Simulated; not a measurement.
**(001) slab of rocksalt YN, 21.9 Å thick as cut, bare faces**

PAW, plane waves, no spin–orbit coupling unless named; atoms relaxed with PBEsol, the curve by HSE06. The curve holds the local part of the PAW potentials, so its shape inside matter depends on the files.

```
N Y
1.0
     2.42822    2.42822    0.00000
    -2.42822    2.42822    0.00000
     0.00000    0.00000   34.85401
N Y
10 10
Cartesian
  0.0271 2.4561 6.6146
  0.0051 2.4344 11.3728
  0.0054 2.4344 16.2200
  0.0051 2.4344 21.0765
  0.0067 2.4361 25.9528
  2.4206 2.4226 8.9148
  2.4252 2.4265 13.7904
  2.4222 2.4231 18.6466
  2.4196 2.4205 23.4954
  2.4025 2.4044 28.2528
  2.4170 2.4189 6.5713
  2.4249 2.4268 11.3681
  2.4246 2.4268 16.2203
  2.4260 2.4280 21.0736
  -0.0003 0.0013 25.9277
  -0.0005 2.4293 8.9401
  -0.0005 2.4297 13.7939
  0.0019 2.4322 18.6472
  0.0037 2.4339 23.5002
  0.0100 2.4395 28.2959
```

Planar mean of the electrostatic potential energy along the normal, from the vacuum level:

(z (Å), v (eV)): (0.00, 0.00), (0.29, 0.00), (0.73, 0.00), (1.02, 0.00), (1.31, 0.00), (1.74, 0.00), (2.03, 0.00), (2.32, 0.00), (2.76, 0.00), (3.05, -0.01), (3.34, -0.01), (3.78, -0.04), (4.07, -0.09), (4.36, -0.17), (4.65, -0.34), (5.08, -0.94), (5.37, -1.88), (5.66, -4.07), (6.10, -12.33), (6.39, -18.25), (6.68, -19.43), (7.12, -11.39), (7.41, -5.37), (7.70, -3.19), (8.13, -5.74), (8.42, -11.93), (8.71, -18.13), (9.15, -18.00), (9.44, -11.91), (9.73, -6.04), (10.17, -3.21), (10.46, -4.59), (10.75, -9.33), (11.18, -18.60), (11.47, -19.49), (11.76, -14.75), (12.20, -5.51), (12.49, -3.26), (12.78, -3.70), (13.07, -7.22), (13.51, -16.99), (13.80, -19.86), (14.09, -16.83), (14.52, -7.12), (14.81, -3.69), (15.10, -3.29), (15.54, -8.06), (15.83, -14.81), (16.12, -19.50), (16.56, -16.02), (16.85, -9.24), (17.14, -4.51), (17.57, -3.42), (17.86, -6.19), (18.15, -12.36), (18.59, -19.75), (18.88, -17.94), (19.17, -11.67), (19.61, -4.13), (19.90, -3.20), (20.19, -4.82), (20.62, -13.35), (20.91, -18.90), (21.20, -19.27), (21.64, -10.66), (21.93, -5.18), (22.22, -3.21), (22.51, -3.87), (22.95, -10.94), (23.24, -17.46), (23.53, -19.86), (23.96, -13.11), (24.25, -6.75), (24.54, -3.61), (24.98, -4.21), (25.27, -8.36), (25.56, -14.98), (26.00, -19.67), (26.29, -15.70), (26.58, -8.78), (27.01, -3.30), (27.30, -3.75), (27.59, -7.69), (28.03, -17.57), (28.32, -19.66), (28.61, -15.94), (29.05, -6.38), (29.34, -2.81), (29.63, -1.38), (30.06, -0.50), (30.35, -0.26), (30.64, -0.14), (30.93, -0.07), (31.37, -0.03), (31.66, -0.02), (31.95, -0.01), (32.39, -0.01), (32.68, 0.00), (32.97, 0.00), (33.40, 0.00), (33.69, 0.00), (33.98, 0.00), (34.42, 0.00), (34.71, 0.00)

(1) How far below the vacuum level do the top filled and the lowest empty level lie, by each functional?

Results:

(1) PBEsol: 3.29 and 3.19 eV (gap 0.10 eV, a 6×6×1 mesh); HSE06: 3.70 and 2.68 eV (gap 1.03 eV, a 4×4×1 mesh). Either level can be a surface state and not a band edge of the crystal.

Wall times: PBEsol single point (2 atoms), 1.5 s on 7 threads; PBEsol relaxation (20 atoms), 5.3 s on one NVIDIA GB200 GPU, with 8 threads; HSE06 single point (2 runs, 2 to 20 atoms), 13 s to 4.1 min each on 7 to 8 threads, plus one NVIDIA GB200 GPU for one of the runs. They ran on 7 to 8 threads of Arm Neoverse V2, plus one NVIDIA GB200 GPU for 2 of the runs. Each time covers all that its run computed. The hosts were shared, and the program was a development build.
